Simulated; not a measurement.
**Every step of a relaxation of YAs (rocksalt type)**

DFT, PBE, PAW with the program's default frozen-core files, scalar-relativistic; a Γ-centred 12×12×12 k mesh, Fermi–Dirac smearing of 0.08 eV, no spin polarisation. The run relaxes cell and atoms at a target pressure of 0 GPa.

Command: `dft run input.yaml --threads 1 --pin off --max-ram 3584MiB --backend cpu --events-out ev --progress --plain --runs-dir out` It took 12 s on 1 thread of Arm Neoverse V2 (shared host), peak memory 0.37 GiB.

```yaml
crystal:
  lattice:
    - [0.0, 2.8724465921, 2.8724465921]
    - [2.8724465921, 0.0, 2.8724465921]
    - [2.8724465921, 2.8724465921, 0.0]
  atoms:
    - { symbol: "Y", position: [0.0, 0.0, 0.0] }
    - { symbol: As, position: [0.5, 0.5, 0.5] }
kpoints:
  mp_grid: { grid: [12, 12, 12] }
scf:
  occupations: { method: fermi_dirac, width: 0.08 }
hamiltonian:
  xc: pbe
  pseudopotentials: { kind: paw }
output:
  forces: true
  stress: true
relax:
  f_tol: 0.005
  max_steps: 40
  cell: {}
```

Each step lists its free energy a cell above the last geometry, the pressure, the cell vectors (Å), and Cartesian positions (Å) with forces (eV/Å).

The first step:

```
step 1  dF = 20.68 meV  P = 3.44 GPa
  cell 0.0000 2.8724 2.8724  2.8724 0.0000 2.8724  2.8724 2.8724 0.0000
  Y 0.0000 0.0000 0.0000   0.0000 0.0000 0.0000
  As 2.8724 2.8724 2.8724   0.0000 0.0000 0.0000
```

The symmetry of the start is kept and no stability test is made, so the end need not be the stable phase.

Task: Where does the relaxation end, and by which steps?

Result: After 4 geometries, with conventional a, b, c = 5.825, 5.825, 5.825 Å, at 24.709 Å³/atom (+4.25 % against the start) in space group Fm-3m, with a shortest distance of 2.913 Å. The further steps:
```
step 2  dF = 26.96 meV  P = -3.36 GPa  (not accepted)
  cell 0.0000 2.9599 2.9599  2.9599 0.0000 2.9599  2.9599 2.9599 0.0000
  Y 0.0000 0.0000 0.0000   0.0000 0.0000 0.0000
  As 2.9599 2.9599 2.9599   0.0000 0.0000 0.0000
step 3  dF = 0.12 meV  P = -0.23 GPa
  cell 0.0000 2.9154 2.9154  2.9154 0.0000 2.9154  2.9154 2.9154 0.0000
  Y 0.0000 0.0000 0.0000   0.0000 0.0000 0.0000
  As 2.9154 2.9154 2.9154   0.0000 0.0000 0.0000
step 4  dF = 0.00 meV  P = -0.01 GPa
  cell 0.0000 2.9126 2.9126  2.9126 0.0000 2.9126  2.9126 2.9126 0.0000
  Y 0.0000 0.0000 0.0000   0.0000 0.0000 0.0000
  As 2.9126 2.9126 2.9126   0.0000 0.0000 0.0000
step 5  dF = -0.14 meV  P = -0.01 GPa  (same geometry on a basis chosen anew; earlier energies don't compare to the last digit)
  cell 0.0000 2.9126 2.9126  2.9126 0.0000 2.9126  2.9126 2.9126 0.0000
  Y 0.0000 0.0000 0.0000   0.0000 0.0000 0.0000
  As 2.9126 2.9126 2.9126   0.0000 0.0000 0.0000
```
